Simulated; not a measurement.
The elements of this relaxed trial crystal are hidden behind letters.

```
lattice vectors (Å)
  -1.6270    1.6270    6.8444
   1.6270   -1.6270    6.8444
   1.6270    1.6270   -6.8444
fractional positions
X 0.8378 0.8378 0.0000
X 0.1622 0.1622 0.0000
Z 0.5000 0.5000 0.0000
Q 0.0000 0.0000 0.0000
Q 0.3418 0.3418 0.0000
Q 0.6582 0.6582 0.0000
```

These are results of an electronic-structure code, DFT PBE, scalar-relativistic, plane waves, PAW, not measurements. Plane waves to 420 eV, a 16×16×16 mesh through Γ for the 6-atom cell and 0.10 eV Gaussian smearing; no spin polarisation.

- Space group: I4/mmm (No. 139)
- Conventional cell: a = 3.254 Å, c = 13.689 Å
- Volume per atom: 12.08 Å³
- Density: 7.82 g/cm³
- Energy over the elements: +0.30 eV/atom
- Gap on the 16×16×16 mesh of the 6-atom cell: 0 eV (the bands overlap slightly)

Energies are uncorrected and count from the elements' standard states at the same level.

**Question.** X is a p-block element of period 5, Z is a p-block element of period 4 and Q is a p-block element of period 2. Which elements are they?

**Answer.** X = In, Z = Ga, Q = N, so the formula is In2GaN3. Density times volume gives a mean mass of 7.82 × 12.08/1.6605 = 56.9 u per atom, and this set has 56.9 u. In has 5 N at 2.22–2.30 Å and 1 N at 2.46 Å; around Ga lie 2 N at 2.17 Å and 4 N at 2.30 Å; N on a site of symmetry 4/mmm is surrounded by 2 In at 2.22 Å and 4 Ga at 2.30 Å; 1 more site not described. Other sets within the hints have nearly the same mass, so mass alone doesn't settle it; this one was computed.

The zero gap may come from the functional, which often closes small gaps. A structure relaxed within its symmetry needn't be a true minimum. Another cell of In2GaN3 relaxed alike, in I-4m2, lies 0.32 eV/atom lower, so this cell isn't the stable form at this level.

Wall-clock times with 6 atoms in the input, where recorded: PBE single point (3 runs), 4.9 to 31 s each; PBE cell relaxation (3 runs), 44 s to 4.3 min each. They ran on one thread of Arm Neoverse V2. Launch command: `dft run input.yaml --threads 1 --pin off --max-ram 2560MiB --backend cpu --events-out ev --progress --plain --runs-dir out`. This isn't a like-for-like benchmark. The hosts were shared with other jobs. The program was a development build.
